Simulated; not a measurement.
What DFT gives for CuAg$_{2}$Se$_{2}$

```
Cu Ag Se
1.0
     4.11851    0.01390    0.00320
     0.01378    4.05645   -0.00102
     0.00492   -0.00158    6.37201
Cu Ag Se
1 2 2
Direct
  0.76140 0.27440 0.89473
  0.28565 0.24835 0.45808
  0.71612 0.73992 0.53321
  0.24693 0.25699 0.89946
  0.78736 0.73613 0.13825
```

Method: PBE, with U_eff = 3.56 eV on Cu d (atomic projectors), collinear spin; PAW, plane waves to 420 eV, 5×5×3 (shifted by 0, 0.5, 0.5 steps) mesh, fermi-dirac occupations (width 0.0106 eV), atoms fixed.

No atom carries over 0.3 μB, and the net moment is 0.26 μB a cell; the state need not be the lowest.

(1) Where is the largest force?

(2) What does the stress say?

(3) Metal or insulator?

(4) What do density and ELF say about some of the short contacts?

Origin: a cell with a point defect, so it need not be a known compound. Caveats: the k mesh is coarse if the cell is a metal; atoms or cell far from equilibrium.

Answers

(1) The largest is on Se4: 2.64 eV/Å, components (2.40, -0.43, -0.99). It makes 156° with the line to a nearest neighbour, Cu1 at 2.00 Å, pointing away from it.

(2) The pressure is 7.6 GPa (compression positive), so with the atoms held at these fractions the cell would first expand; the forces are large, so a full relaxation may end otherwise. The principal stresses -2.4, 1.2, 23.9 GPa differ, so its shape would change too.

(3) It is a metal, with about 3.7 states/eV a cell as the mean within 0.25 eV of the Fermi level, mostly Se p (78 %).

(4) Cu–Se at 2.00 Å: least valence density 0.95 e/Å³ and ELF 0.47 there. Ag–Se at 2.53 Å: least valence density 0.44 e/Å³ and ELF 0.33 there. Ag–Ag at 2.72 Å: least valence density 0.28 e/Å³ and ELF 0.16 there. These are pseudo-fields; inside the PAW spheres they differ from the all-electron ones.

Run time: the run behind this (5 atoms in its input) took 1.7 min of wall time on one thread (processor not recorded). The program was a development build.
